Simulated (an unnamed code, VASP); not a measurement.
Fe in VASP and in the unnamed code

The input INCAR:

```
PREC = Accurate ; ENCUT = 600
EDIFF = 1E-6 ; ISMEAR = -1
SIGMA = 0.1 ; LREAL = False
LASPH = True ; NELM = 80
ALGO = Normal ; ISIF = 3
LWAVE = False ; LCHARG = False
GGA = PS ; IBRION = 2
NSW = 80 ; EDIFFG = -0.01
```

KPOINTS

```
regular mesh
0
Gamma
  15 15 15
```

File POSCAR:

```
Fe
1.0
    0.0000000000      1.8057818448      1.8057818448
    1.8057818448      0.0000000000      1.8057818448
    1.8057818448      1.8057818448      0.0000000000
Fe
1
Direct
    0.0000000000      0.0000000000      0.0000000000
```

Input for the unnamed code:

```yaml
crystal:
  lattice:
    - [0.0, 1.8057818448, 1.8057818448]
    - [1.8057818448, 0.0, 1.8057818448]
    - [1.8057818448, 1.8057818448, 0.0]
  atoms:
    - { symbol: Fe, position: [0.0, 0.0, 0.0] }
hamiltonian:
  xc: pbesol
  pseudopotentials:
    kind: paw
    paw:
      Fe: "pseudopotentials/Fe.paw"
basis:
  ecutwfc: 420
  fft_grid_basis: typed
kpoints:
  mp_grid: { grid: [15, 15, 15], shift: [0, 0, 0] }
magnetization:
  spin_polarized: false
scf:
  occupations: { method: fermi_dirac, width: 0.1 }
relax:
  max_steps: 60
  f_tol: 0.01
  cell: {}
```

The cell was built by a generator and needn't be a form met in nature.

Alike in both runs: task relaxation of cell and atoms; functional PBEsol; k mesh 15 × 15 × 15; occupations fermi-dirac, width 0.1 eV; no spin polarisation.

|  | VASP | unnamed code |
| --- | --- | --- |
| version | VASP 6.6.1 | unnamed code |
| potentials or method | VASP PAW PBE potentials, release 64 (Fe) | plane waves (420 eV) with PAW, scalar-relativistic |
| plane-wave cutoff (eV) | 600 | 420 |
| valence electrons in the cell | 8 | 16 |

```csv
,VASP,unnamed code,unnamed code less VASP
relaxed volume (Å³/atom),9.86,9.88,+0.020
relaxed cell length with the largest relative difference (Å),2.407,2.409,+0.0016
energy change over the relaxation (meV/atom),-260,-258,+2.2
```

The two sets of potentials don't hold the same shells in valence. The unnamed code warned: «pseudo_functional_mismatch».

Caveats: the volume moved by over 15 % (VASP); the PAW data sets were made with another functional, which shifts forces and pressure a little (VASP); the run has no spin polarisation. Spin polarisation is off, so any magnetic state and its effect on volume and gap are missing.
